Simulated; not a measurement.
Computed with an electronic-structure code, DFT PBE, scalar-relativistic, plane waves, PAW. Settings: cutoff 420 eV, Γ-centred meshes spaced at most about 0.3 Å⁻¹, and about 0.25 Å⁻¹ or finer for metals (2π included), Gaussian smearing. No spin polarisation.

Each guess is relaxed in cell and atoms at zero pressure, on a coarse mesh first where it starts far from rest and then on a converged one. The steps can't lower the symmetry of the start, but it can rise. Energies are static (0 K, no zero-point motion).

Two unrelaxed guesses for Lu2SiNF2:

Guess 1.

```
Lu Si N F
1.0
     3.43865    0.00000    0.00000
     0.00000    3.43865    0.00000
     0.00000    0.00000   14.61111
Lu Si N F
4 2 2 4
Direct
  0.00000 0.50000 0.74970
  0.50000 0.00000 0.91535
  0.00000 0.50000 0.08465
  0.50000 0.00000 0.25030
  0.00000 0.50000 0.41630
  0.50000 0.00000 0.58370
  0.50000 0.00000 0.42189
  0.00000 0.50000 0.57811
  0.50000 0.00000 0.74716
  0.00000 0.50000 0.91606
  0.50000 0.00000 0.08394
  0.00000 0.50000 0.25284
```

Guess 2.

```
Lu Si N F
1.0
     3.61597    0.00000    0.00000
     0.00000    3.61597    0.00000
     0.00000    0.00000    6.18250
Lu Si N F
2 1 1 2
Direct
  0.00000 0.00000 0.63213
  0.50000 0.50000 0.37103
  0.00000 0.00000 0.17470
  0.50000 0.50000 0.83264
  0.50000 0.00000 0.99405
  0.00000 0.50000 0.99405
```

Task: Do they relax into the same structure? If not, which is lower?

Result: No. Guess 1 ends lower, by 126 meV/atom. Guess 1: P4/nmm at 14.4 Å³/atom → P4/nmm at 14.1 Å³/atom; Guess 2: P4mm at 13.5 Å³/atom → P4mm at 15.0 Å³/atom. Counting F or N atoms around Lu and Si (for each partner element, those within 1.25 times its shortest distance or 1.15 times the sum of covalent radii, where it is the nearest in units of that sum or under 1.3; a plus sign parts groups by distance over the sum of covalent radii; the shortest distance is added where it exceeds 1.18 times the sum of covalent radii; a slash parts the counts of unlike sites), the end of guess 1 has Lu 5/1+5, Si 1 and the end of guess 2 has Lu 1/8, Si 4 from 2.4 Å. End of guess 1. Conventional cell: a = 3.325 Å, c = 15.325 Å. Around Lu on its first site lie 1 N at 2.11 Å, 5 F at 2.64–2.69 Å and 4 Si at 2.95 Å; Si is surrounded by 1 N at 1.74 Å, 4 N at 2.37 Å and 4 Lu at 2.95 Å; N is surrounded by 1 Si at 1.74 Å and 1 Lu at 2.11 Å; F on its first site has 1 Lu at 2.26 Å, 4 Lu at 2.69 Å and 4 F at 2.70 Å; 2 more sites not described. End of guess 2. Conventional cell: a = 3.383 Å, c = 7.849 Å. Around Lu on its first site lie 4 F at 2.30 Å and 4 N at 2.54 Å; Si is surrounded by 4 F at 2.44 Å and 4 Lu at 2.89 Å; N has 1 Lu at 2.04 Å and 4 Lu at 2.54 Å; F is surrounded by 2 Lu at 2.30 Å, 4 F at 2.39 Å and 2 Si at 2.44 Å; 1 more site not described.

Ends held by symmetry can be saddle points. In P4mm an odd number of electrons in the primitive cell allows no gap without spin; a larger cell or a magnetic state could open one.
